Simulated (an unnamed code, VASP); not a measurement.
## Two plane-wave programs on Fe

Contents of INCAR:

```
SYSTEM = Fe
  PREC = Accurate
  ENCUT = 520
  EDIFF = 1E-6
  ISMEAR = -1
  SIGMA = 0.1
  LREAL = .FALSE.
  LASPH = .TRUE.
  NELM = 80
  ALGO = Normal
  ISIF = 2
  LWAVE = .FALSE.
  LCHARG = .FALSE.
  NBANDS = 10
```

Contents of KPOINTS:

```
regular mesh
0
G
  16 16 16
  0 0 0
```

The input POSCAR:

```
Fe
1.0
    2.2421600128      0.0000000000      0.0000000000
    0.0000000000      2.2421600128      0.0000000000
    0.0000000000      0.0000000000      2.2421600128
Fe
1
Direct
    0.0000000000      0.0000000000      0.0000000000
```

Input for the unnamed code:

```yaml
crystal:
  lattice:
    - [2.2421600128, 0.0, 0.0]
    - [0.0, 2.2421600128, 0.0]
    - [0.0, 0.0, 2.2421600128]
  atoms:
    - { symbol: Fe, position: [0.0, 0.0, 0.0] }
hamiltonian:
  xc: lda
  pseudopotentials:
    kind: paw
    paw:
      Fe: "pseudopotentials/Fe.paw"
basis:
  ecutwfc: 420
  fft_grid_basis: typed
kpoints:
  mp_grid: { grid: [16, 16, 16], shift: [0, 0, 0] }
magnetization:
  spin_polarized: false
scf:
  occupations: { method: fermi_dirac, width: 0.1 }
  lower_state_search: "off"
output:
  stress: true
```

Alike in both runs: task single point; functional LDA; k mesh 16 × 16 × 16; occupations fermi-dirac, width 0.1 eV; no spin polarisation.

|  | VASP | unnamed code |
| --- | --- | --- |
| version | VASP 6.6.1 | unnamed code |
| potentials or method | VASP PAW LDA potentials, release 64 (Fe) | plane waves (420 eV) with PAW, scalar-relativistic |
| plane-wave cutoff (eV) | 520 | 420 |
| valence electrons in the cell | 8 | 16 |

The unnamed code gave:

- pressure (GPa): -9.1

**Question.** What did VASP give for the same quantities?

**Answer.** Pressure (GPa): -9.8.

The two sets of potentials don't hold the same shells in valence. The unnamed code warned: «pseudo_functional_mismatch».

Caveats: the run has no spin polarisation. Spin polarisation is off, so any magnetic state and its effect on volume and gap are missing.

How long it took:

|  | unnamed code | VASP |
| --- | --- | --- |
| wall time | 0.92 s | not given |
| run on | 2 threads | 1 core |
| processor | Arm Neoverse V1 | AMD EPYC 9R45 (Zen 5) |
| launch command | not recorded | `mpirun -np 1 vasp_std > vasp.out` |

Each time is that of a single run on a host shared with other jobs, which can slow it. A run may also have computed things that aren't shown. The unnamed code was a development build.
